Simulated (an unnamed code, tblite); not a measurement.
# Sr$_{2}$SeO with GFN2-xTB from a Python script

These are simulated results from tblite 0.8.0, not measurements. The cell was built from a prototype and was relaxed with r2SCAN in plane waves (unnamed code). It may be hypothetical. All runs are without spin polarisation.

Space group R-3m (No. 166), trigonal; conventional cell a = 4.012 Å, c = 20.077 Å, 23.33 Å³ an atom. O is surrounded by 6 Sr at 2.71 Å; Se is surrounded by 6 Sr at 3.02 Å; Sr is surrounded by 3 O at 2.71 Å and 3 Se at 3.02 Å.

tblite solves periodic systems at the zone centre alone, so the script builds a cluster of 3×3×1 conventional cells (108 atoms), which folds in a coarse mesh of k points.

Input script:

```python
import json
from ase import Atoms
from ase.build import make_supercell
from ase.units import Bohr, GPa, Hartree
from tblite.interface import Calculator

atoms = Atoms(['O', 'Se', 'Sr', 'Sr'],
              cell=[[2.006139, 1.158245, 6.692441], [-2.006139, 1.158245, 6.692441], [0.0, -2.316489, 6.692441]],
              scaled_positions=[[1.0, -0.0, 0.0], [0.5, 0.5, 0.5], [0.263409, 0.263409, 0.263409], [0.736591, 0.736591, 0.736591]],
              pbc=True)
cluster = make_supercell(atoms, [[3, -3, 0], [0, 3, -3], [1, 1, 1]])
calc = Calculator('GFN2-xTB', cluster.numbers, cluster.positions / Bohr, lattice=cluster.cell[:] / Bohr, periodic=cluster.pbc)
calc.set('temperature', 0.02 / Hartree)
calc.set('max-iter', 150)
res = calc.singlepoint()
levels = res.get('orbital-energies') * Hartree
nv = round(res.get('orbital-occupations').sum() / 2)
cells = len(cluster) // len(atoms)
out = {'energy_per_cell': res.get('energy') * Hartree / cells, 'homo': levels[nv - 1], 'lumo': levels[nv],
       'stress': (-res.get('virial') * Hartree / cluster.get_volume() / GPa).tolist(), 'charges': res.get('charges')[:len(atoms)].tolist(), 'electrons': 2 * nv / cells}
json.dump(out, open('results.json', 'w'))
for key, value in out.items():
    print(key, value)
```

Command: `python run.py`.

What it printed:

```
------------------------------------------------------------
  cycle        total energy    energy error   density error
------------------------------------------------------------
      1     -204.6874635967  -2.0493682E+02   5.4230868E-01
      2     -223.5884505101  -1.8900987E+01   2.2442112E-01
      3     -225.7314907797  -2.1430403E+00   1.4502420E-01
      4     -225.2234861544   5.0800463E-01   1.2515448E-01
      5     -226.8220789058  -1.5985928E+00   9.8213470E-02
      6     -227.1068626367  -2.8478373E-01   3.2923058E-02
      7     -226.9653315212   1.4153112E-01   2.7092119E-02
      8     -226.9953445535  -3.0013032E-02   2.6132350E-02
      9     -226.9498626603   4.5481893E-02   2.4844364E-02
     10     -226.9623082140  -1.2445554E-02   2.3260436E-02
     11     -227.0714290410  -1.0912083E-01   1.2400303E-02
     12     -227.0979668644  -2.6537823E-02   7.3864797E-03
     13     -227.1010809520  -3.1140876E-03   5.9614641E-03
     14     -227.1073858580  -6.3049061E-03   3.1967030E-03
     15     -227.1062810265   1.1048316E-03   3.2813241E-03
     16     -227.1085793885  -2.2983620E-03   1.3999382E-03
     17     -227.1085319302   4.7458295E-05   1.2417253E-03
     18     -227.1085633435  -3.1413320E-05   1.2035180E-03
     19     -227.1085803841  -1.7040565E-05   1.0300501E-03
     20     -227.1086367179  -5.6333821E-05   8.7398045E-04
     21     -227.1087194047  -8.2686801E-05   4.6378740E-04
     22     -227.1087372593  -1.7854549E-05   3.2378104E-04
     23     -227.1087443932  -7.1339798E-06   2.3542041E-04
     24     -227.1087456738  -1.2805497E-06   2.2012582E-04
     25     -227.1087435529   2.1208917E-06   2.4587451E-04
     26     -227.1087490675  -5.5146274E-06   1.5010425E-04
     27     -227.1087451190   3.9485590E-06   1.7575750E-04
     28     -227.1087451507  -3.1780218E-08   1.6177981E-04
     29     -227.1087430074   2.1433349E-06   1.8575005E-04
     30     -227.1087455582  -2.5508390E-06   1.5216391E-04
     31     -227.1087471532  -1.5949983E-06   1.2815691E-04
     32     -227.1087492398  -2.0865293E-06   8.9867396E-05
     33     -227.1087472019   2.0378980E-06   1.2634067E-04
     34     -227.1087478881  -6.8624573E-07   1.1845758E-04
     35     -227.1087499755  -2.0874200E-06   7.8504092E-05
     36     -227.1087503813  -4.0572817E-07   5.2851968E-05
     37     -227.1087503511   3.0146850E-08   5.5119589E-05
     38     -227.1087501672   1.8393300E-07   6.0810852E-05
     39     -227.1087501739  -6.6922894E-09   5.5898845E-05
     40     -227.1087501159   5.7951695E-08   5.8050691E-05
     41     -227.1087497815   3.3439767E-07   6.8224717E-05
     42     -227.1087502088  -4.2725509E-07   5.2967983E-05
     43     -227.1087501372   7.1537130E-08   5.5906996E-05
     44     -227.1087500827   5.4505961E-08   5.7607599E-05
     45     -227.1087503390  -2.5626139E-07   4.6533978E-05
     46     -227.1087501716   1.6739654E-07   5.2834681E-05
     47     -227.1087501810  -9.3640722E-09   5.2087616E-05
     48     -227.1087503307  -1.4977923E-07   4.6063936E-05
     49     -227.1087500746   2.5613696E-07   5.5646338E-05
     50     -227.1087502263  -1.5170008E-07   5.0214850E-05
     51     -227.1087503722  -1.4583858E-07   4.4230475E-05
     52     -227.1087504909  -1.1876384E-07   3.8504800E-05
     53     -227.1087504941  -3.1387515E-09   3.8350851E-05
     54     -227.1087507808  -2.8678784E-07   1.8165597E-05
------------------------------------------------------------

energy_per_cell -228.88681062997327
homo -11.749066488979508
lumo -11.74906625974559
stress [[-2.632719146888471, -5.776355121018427e-05, -5.808934683736283e-07], [-5.776355121017285e-05, -2.6327810511480845, 4.904043926337926e-07], [-5.80893468308208e-07, 4.904043926873764e-07, -1.9361701174891497]]
charges [-0.6421772386695468, -0.7111196674407003, 0.6766535462015913, 0.6766465831343806]
electrons 16.0
```

The cycle table is in hartree for the whole cluster, and the lines after it are in eV (the energy for one cell). The printed stress is in GPa and positive in compression, and the pressure is its mean diagonal.

GFN2-xTB gives no gap at the points read. On the same cell, plane-wave PBE (unnamed code, 8×8×8 k points and the special points) gives a gap of 1.97 eV and r2SCAN a gap of 2.38 eV; on shared hosts these took about 9.2 and 25 core-seconds on the 4-atom cell. Semilocal gaps usually lie below measured ones. This method closes a gap that PBE finds, a failure in kind.

The same script was run on cells scaled at fixed shape and fractional coordinates:

```csv
volume (Å³/atom),energy (meV/atom),"pressure (GPa, positive in compression)",gap (eV)
20.53,-10.2,1.76,0.00
21.93,-13.9,-0.76,0.00
23.33,0.0,-2.40,0.00
24.73,25.7,-3.47,0.00
26.12,59.2,-4.16,0.00
```

A Birch-Murnaghan fit puts the minimum at 21.46 Å³/atom, 8.0 % below the given cell, with a bulk modulus of 35.1 GPa at fixed shape.

xTB was fitted mostly to molecules, and a small cluster samples few k points, so gaps, pressures and kinks along a curve can be far from a solid's.

The runs are scalar-relativistic, without spin-orbit coupling.
